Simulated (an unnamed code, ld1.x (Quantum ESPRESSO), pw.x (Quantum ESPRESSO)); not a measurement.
Equation-of-state test of one TM potential (Sb (Z = 51))

```json
{"Element": "Sb (Z = 51)", "Generator": "ld1.x (Quantum ESPRESSO) 7.5", "Type": "norm-conserving Troullier–Martins (Kleinman–Bylander form)", "Functional": "PBE", "Relativity": "scalar-relativistic", "Frozen core": "[Kr]", "Valence charge": "15", "Reference configuration": "4d10 5s2 5p3", "Partial waves": "5s (bound): rc 2.05 bohr; 5p (bound): rc 2.10 bohr; 4d (bound): rc 1.55 bohr", "Local potential": "all-electron potential smoothed inside 2.10 bohr (lloc = -1)", "Core correction": "none"}
```

Atomic tests: cutoffs needed: 90 Ry and 140 Ry (the cutoffs (Ry, on a coarse ladder) from which the occupation-weighted sum of valence levels, in a spherical-Bessel basis at the reference potential, stays within 10 and 1 mRy of its value at 400 Ry); ghost test: no extra level below or beside the all-electron valence levels (s, p, d, f tested) (spherical-Bessel basis up to 400 Ry, 20 bohr box); largest excitation error: -119 meV (all-electron minus pseudo) for 4d9 5s2 5p3, out of 7 test configurations.

Crystal test: bcc Sb in pw.x 7.5, no spin, 12³ k-points, Fermi–Dirac smearing 0.01 Ry, cutoffs 170/680 Ry. The reference is all-electron LAPW (unnamed code) with the same functional, mesh and smearing; V0 and B0 come from Birch–Murnaghan fits to the pressures at five volumes. Errors are pseudo minus all-electron; Δ is the rms difference of the E(V) curves that follow from these fits, minima aligned, over ±6 % about the mean V0. Mesh and smearing are coarse, so the numbers serve the comparison and aren't converged zero-temperature values; the lattice is a test structure that the element need not adopt.

```
V (Å³/atom)  P all-electron (GPa)  P pseudo (GPa)
     25.918                  3.42            4.28
     26.600                  1.55            2.31
     27.282                 -0.06            0.60
     27.964                 -1.47           -0.88
     28.646                 -2.70           -2.18
```

All-electron: a0 = 3.792 Å (V0 = 27.25 Å³/atom), B0 = 60.7 GPa.

Pseudopotential: mean pressure error (GPa): +0.68; a0 (Å): 3.805; a0 error (%): +0.36; B0 error (%): +0.5; Δ (meV/atom): 4.0.

Problem. At the middle volume, how do free energy and pressure move when the wave cutoff is lowered (ecutrho kept at four times it)?

Solution.

| cutoff (Ry) | shift of F (meV/atom) | shift of P (GPa) |
| --- | --- | --- |
| 76 | +497.9 | -25.64 |
| 102 | +36.4 | +0.08 |
| 136 | +11.7 | -0.29 |

Input at the middle volume:

```
&control
  calculation='scf', prefix='x', pseudo_dir='./', outdir='./tmp', tstress=.true., disk_io='none'
/
&system
  ibrav=0, nat=1, ntyp=1, ecutwfc=170, ecutrho=680, nbnd=15,
  occupations='smearing', smearing='fd', degauss=0.01
/
&electrons
  conv_thr=1e-09, mixing_beta=0.4, electron_maxstep=70
/
ATOMIC_SPECIES
Sb 1.0 Sb.UPF
CELL_PARAMETERS angstrom
  -1.89643839 1.89643839 1.89643839
  1.89643839 -1.89643839 1.89643839
  1.89643839 1.89643839 -1.89643839
ATOMIC_POSITIONS crystal
Sb 0.0000 0.0000 0.0000
K_POINTS automatic
12 12 12 0 0 0
```

```bash
pw.x < Sb.scf.in > Sb.scf.out
```

Lines of the output:

```
Message from routine setup:
     using ibrav=0 with symmetry is DISCOURAGED, use correct ibrav instead
     lattice parameter (alat)  =       6.2072  a.u.
     unit-cell volume          =     184.1081 (a.u.)^3
     number of electrons       =        15.00
     number of Kohn-Sham states=           15
     kinetic-energy cutoff     =     170.0000  Ry
     charge density cutoff     =     680.0000  Ry
     scf convergence threshold =      1.0E-09
     Exchange-correlation= PBE
     number of k points=    72  Fermi-Dirac smearing, width (Ry)=  0.0100
     iteration #  1     ecut=   170.00 Ry     beta= 0.40
     total energy              =    -160.64892114 Ry
     estimated scf accuracy    <       0.00211785 Ry
     iteration #  2     ecut=   170.00 Ry     beta= 0.40
     total energy              =    -160.64894910 Ry
     estimated scf accuracy    <       0.00050854 Ry
     iteration #  3     ecut=   170.00 Ry     beta= 0.40
     total energy              =    -160.64899587 Ry
     estimated scf accuracy    <       0.00003039 Ry
     iteration #  4     ecut=   170.00 Ry     beta= 0.40
     total energy              =    -160.64899796 Ry
     estimated scf accuracy    <       0.00000032 Ry
     iteration #  5     ecut=   170.00 Ry     beta= 0.40
     total energy              =    -160.64899799 Ry
     estimated scf accuracy    <       0.00000011 Ry
     iteration #  6     ecut=   170.00 Ry     beta= 0.40
     the Fermi energy is    11.7797 ev
!    total energy              =    -160.64899801 Ry
     estimated scf accuracy    <          9.1E-11 Ry
     smearing contrib. (-TS)   =      -0.00235187 Ry
     The total energy is F=E-TS. E is the sum of the following terms:
     one-electron contribution =     -69.56892418 Ry
     hartree contribution      =      41.47583880 Ry
     xc contribution           =     -18.31181455 Ry
     ewald contribution        =    -114.24174621 Ry
     convergence has been achieved in   6 iterations
          total   stress  (Ry/bohr**3)                   (kbar)     P=        6.04
     Message from routine punch:
     Nothing written, as per user request (disk_io='none')
```

The run at the middle volume (72 k-points, 6 iterations) took about 3.6 min on one core of a shared host (Neoverse-N1, 64 threads, 124 GiB, load 55).
